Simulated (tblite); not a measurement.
## CuCl: one setting at a time in tblite

Simulated with tblite 0.8.0. This is a test of settings. The cell was built from a prototype and was relaxed with r2SCAN in plane waves (unnamed code). Not every such cell is a known phase. All runs are without spin polarisation.

It is cubic, F-43m (No. 216); a = 5.358 Å in the conventional setting, 19.22 Å³ an atom. Cu is surrounded by 4 Cl at 2.32 Å; Cl is surrounded by 4 Cu at 2.32 Å.

The base run uses GFN1-xTB on a cluster of 64 atoms.

```python
import json
from ase import Atoms
from ase.build import make_supercell
from ase.units import Bohr, GPa, Hartree
from tblite.interface import Calculator

atoms = Atoms(['Cu', 'Cl'],
              cell=[[0.0, 2.67875621, 2.67875621], [2.67875621, 0.0, 2.67875621], [2.67875621, 2.67875621, 0.0]],
              scaled_positions=[[0.0, 0.0, 0.0], [0.25, 0.25, 0.25]],
              pbc=True)
cluster = make_supercell(atoms, [[-2, 2, 2], [-2, -2, 2], [2, -2, 2]])
calc = Calculator('GFN1-xTB', cluster.numbers, cluster.positions / Bohr, lattice=cluster.cell[:] / Bohr, periodic=cluster.pbc)
calc.set('temperature', 0.02 / Hartree)
calc.set('max-iter', 150)
res = calc.singlepoint()
levels = res.get('orbital-energies') * Hartree
nv = round(res.get('orbital-occupations').sum() / 2)
cells = len(cluster) // len(atoms)
out = {'energy_per_cell': res.get('energy') * Hartree / cells, 'homo': levels[nv - 1], 'lumo': levels[nv],
       'stress': (-res.get('virial') * Hartree / cluster.get_volume() / GPa).tolist(), 'charges': res.get('charges')[:len(atoms)].tolist(), 'electrons': 2 * nv / cells}
json.dump(out, open('results.json', 'w'))
for key, value in out.items():
    print(key, value)
```

Command: `python run.py`. It took 2.9 s on 1 thread of Arm Neoverse V2 (shared host), peak memory 0.14 GiB.

It converged with a gap of 1.82 eV and a pressure of 5.95 GPa (positive in compression). xTB was fitted to molecules, so gaps, charges and pressures of solids can be far off.

Each further run moved one setting: temperature (electronic temperature in eV); charge (charge of the whole cluster); cluster (size of the cluster in conventional cells). Changes are from the base run, which isn't itself converged in every setting; energies of another Hamiltonian, functional, basis or charge aren't compared, and those at a high electronic temperature are mostly its entropy term.

```tsv
setting	how it ended	gap change (eV)	energy change (meV/atom)	pressure change (GPa)	time (s)
temperature = 0.3	converged	0.00	-4.6	0.14	2.9
temperature = 0.001	converged	0.00	0.0	0.00	2.9
temperature = 0.1	converged	0.00	0.0	0.00	2.9
charge = 2.0 (poor on purpose)	converged	–	–	–	2.9
cluster = 1x1x1 (poor on purpose)	converged	-0.02	241.2	2.76	0.76
```

temperature = 0.001 changes nothing that matters here. temperature = 0.1 changes nothing that matters here.
